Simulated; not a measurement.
## fluorite-structured ThAs₂

Computed with an electronic-structure code (plane waves, PAW, 420 eV cutoff): LDA, scalar-relativistic, no spin polarisation, 8×8×8 k-mesh, Gaussian smearing of 0.05 eV. The datasets are the program's generated set soft_2.

```cif
data_structure
_symmetry_space_group_name_H-M 'Fm-3m'
_symmetry_Int_Tables_number 225
_cell_length_a 6.8000
_cell_length_b 6.8000
_cell_length_c 6.8000
_cell_angle_alpha 90.000
_cell_angle_beta 90.000
_cell_angle_gamma 90.000
_cell_volume 314.43
loop_
_atom_site_label
_atom_site_type_symbol
_atom_site_symmetry_multiplicity
_atom_site_Wyckoff_symbol
_atom_site_fract_x
_atom_site_fract_y
_atom_site_fract_z
_atom_site_occupancy
Th1 Th 4 a 0.00000 0.00000 0.00000 1
As1 As 8 c 0.25000 0.75000 0.75000 1
```

This is a trial structure; measured cells of the compound in the Crystallography Open Database are in space group P4/nmm.

The cell above was scaled in volume, its shape and atoms being fixed by the lattice's symmetry. Energies are counted from the cell above.

Cell and atoms are those of this level's equilibrium.

```json
{"V (Å³/atom)": "25.15", "ΔE (meV/atom)": "11.0", "P (GPa)": "3.5"}
{"V (Å³/atom)": "25.68", "ΔE (meV/atom)": "2.6", "P (GPa)": "1.7"}
{"V (Å³/atom)": "26.20", "ΔE (meV/atom)": "0.0", "P (GPa)": "0.0"}
{"V (Å³/atom)": "26.73", "ΔE (meV/atom)": "2.5", "P (GPa)": "-1.5"}
{"V (Å³/atom)": "27.25", "ΔE (meV/atom)": "?", "P (GPa)": "?"}
```

Question: Fill in the withheld row.

Answer: ΔE (meV/atom): 9.8, P (GPa): -2.9.

Question: What do the points give for the equilibrium volume, the bulk modulus and its pressure derivative (third-order Birch–Murnaghan)?

Answer: V0 = 26.20 Å³/atom, B0 = 79 GPa, B0′ = 4.0.

B0·V0 = 79.1 GPa × 26.20 Å³ = 12.94 eV/atom sets the scale: near the minimum ΔE ≈ ½ B0 V0 x², with x = V/V0 − 1, and a pressure of 0.8 GPa squeezes the volume by about 1 %. At the ends of the curve: x = −4.0 % predicts 10.3 meV/atom and the run gives 11.0; x = +4.0 % predicts 10.5 meV/atom and the run gives 9.8. Compression costs more and expansion less than the parabola says, since the crystal stiffens as it shrinks; B0′ measures that.

Scalar-relativistic only: spin–orbit splittings of the heavy atoms' levels are missing. The run is a metal.

Run times: 5 of the runs behind this (LDA single point; inputs of 3 atoms) took 2.2 to 9.1 s of wall time each (median 2.4 s), on 4 threads of Arm Neoverse N1. Launch command: `dft run input.yaml --threads 4 --pin off --max-ram 4096MiB --backend cpu --events-out ev --progress --plain --runs-dir out`. The hosts were shared, so the times are rough. The program was a development build.
